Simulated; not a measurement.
Gaps and volumes of ordered (Ga,In)N (zincblende)

Small ordered supercells, each relaxed with r2SCAN; x is the share of In. They stand for particular orderings, not for the random alloy. Simulated, non-magnetic, generated structures, which need not be known phases.

- InGa3N4 (Cm, 8 atoms): the symmetry is Cm (No. 8, monoclinic); a = 10.843 Å, b = 3.260 Å, c = 5.677 Å, β = 99.9° in the conventional setting, 12.35 Å³ an atom. Ga is surrounded by 4 N at 1.94–2.00 Å; Ga is surrounded by 4 N at 1.93–1.99 Å; Ga is surrounded by 4 N at 1.92–1.97 Å; In is surrounded by 4 N at 2.11–2.15 Å; N is surrounded by 3 Ga at 1.98–1.99 Å and 1 In at 2.15 Å; N is surrounded by 4 Ga at 1.97–2.00 Å; N is surrounded by 3 Ga at 1.94–1.95 Å and 1 In at 2.12 Å; N is surrounded by 2 Ga at 1.92–1.93 Å and 2 In at 2.11 Å.
- InGaN2 (R3m, 4 atoms): the symmetry is R3m (No. 160, trigonal); a = 3.354 Å, c = 16.571 Å in the conventional setting, 13.46 Å³ an atom. Ga is surrounded by 4 N at 1.92–2.03 Å; In is surrounded by 4 N at 2.11–2.17 Å; N is surrounded by 3 Ga at 2.03 Å and 1 In at 2.17 Å; N is surrounded by 1 Ga at 1.92 Å and 3 In at 2.11 Å.
- InGaN2 (P-4m2, 8 atoms): it is tetragonal, P-4m2 (No. 115); conventional cell a = 3.342 Å, c = 9.569 Å, 13.36 Å³ an atom. Ga is surrounded by 4 N at 1.97–1.98 Å; N is surrounded by 4 Ga at 1.98 Å; N is surrounded by 2 Ga at 1.97 Å and 2 In at 2.14 Å; In is surrounded by 4 N at 2.14 Å; N is surrounded by 4 In at 2.14 Å.
- In2GaN3 (I-4m2, 6 atoms): space group I-4m2 (No. 119), tetragonal; a = 3.402 Å, c = 14.605 Å in the conventional setting, 14.09 Å³ an atom. Ga is surrounded by 4 N at 1.99 Å; N is surrounded by 2 Ga at 1.99 Å and 2 In at 2.15 Å; In is surrounded by 4 N at 2.15 Å; N is surrounded by 4 In at 2.15 Å.
- In3GaN4 (Amm2, 8 atoms): it is orthorhombic, Amm2 (No. 38); a = 3.442 Å, b = 6.898 Å, c = 9.770 Å in the conventional setting, 14.50 Å³ an atom. Ga has 4 N at 1.97–2.04 Å; In has 4 N at 2.12–2.20 Å; In has 4 N at 2.11–2.16 Å; N has 2 Ga at 2.04 Å and 2 In at 2.20 Å; N has 1 Ga at 1.97 Å and 3 In at 2.16 Å; N has 4 In at 2.11–2.12 Å.
- In3GaN4 (Pmm2, 8 atoms): it is orthorhombic, Pmm2 (No. 25); a = 3.434 Å, b = 6.908 Å, c = 4.874 Å in the conventional setting, 14.45 Å³ an atom. Ga is surrounded by 4 N at 1.96–2.01 Å; N is surrounded by 2 Ga at 2.01 Å and 2 In at 2.17 Å; In is surrounded by 4 N at 2.14–2.17 Å; N is surrounded by 1 Ga at 1.96 Å and 3 In at 2.15–2.17 Å; N is surrounded by 4 In at 2.14 Å.

d is direct, i indirect.
```
                    cell      x  volume (Å³/atom)  gap, PBE (eV)  gap, r2SCAN (eV)  gap, HSE06 (eV)
   InGa3N4 (Cm, 8 atoms)  0.250             12.35     0.87 d (Γ)        1.22 d (Γ)       2.00 d (Γ)
   InGaN2 (R3m, 4 atoms)  0.500             13.46     0.23 d (Γ)        0.53 d (Γ)       1.25 d (Γ)
 InGaN2 (P-4m2, 8 atoms)  0.500             13.36     0.32 d (Γ)        0.63 d (Γ)       1.36 d (Γ)
In2GaN3 (I-4m2, 6 atoms)  0.667             14.09     0.03 d (Γ)        0.32 d (Γ)       1.01 d (Γ)
 In3GaN4 (Amm2, 8 atoms)  0.750             14.50              0        0.14 d (Γ)       0.82 d (Γ)
 In3GaN4 (Pmm2, 8 atoms)  0.750             14.45              0        0.20 d (Γ)       0.89 d (Γ)
```

(1) Which of the orderings at x = 0.500 has the lowest r2SCAN energy?

(2) Which of the orderings at x = 0.750 has the lowest r2SCAN energy?

Results:

(1) InGaN2 (P-4m2, 8 atoms); above it InGaN2 (R3m, 4 atoms) by 33 meV an atom.

(2) In3GaN4 (Pmm2, 8 atoms); above it In3GaN4 (Amm2, 8 atoms) by 18 meV an atom.

No spin-orbit coupling is included; it can move band edges with weight on the heavy atoms by tenths of an eV.

Gaps or overlaps of about a tenth of an eV are at the limit of these meshes: between the points read a gap can be smaller or closed.

The meshes of the hybrids are coarse, so their gaps aren't converged to the digits shown.

Wall times with 4 to 8 atoms in the input: PBE band structure (6 runs), 4.6 to 21 s each; r2SCAN single point (6 runs), 9.5 to 36 s each; PBE relaxation (5 runs), 26 s to 2.3 min each; r2SCAN relaxation (6 runs), 37 s to 1.9 min each; HSE06 single point (6 runs), 72 s to 5.2 min each. They ran on 2 to 4 threads of various AMD EPYC, Arm Neoverse and Intel Xeon processors. Launch command of the longest: `dft run input.yaml --threads 4 --pin off --max-ram 6451MiB --backend cpu --events-out ev --progress --plain --runs-dir out`. Each time covers all that its run computed. The hosts were shared, and the program was a development build.
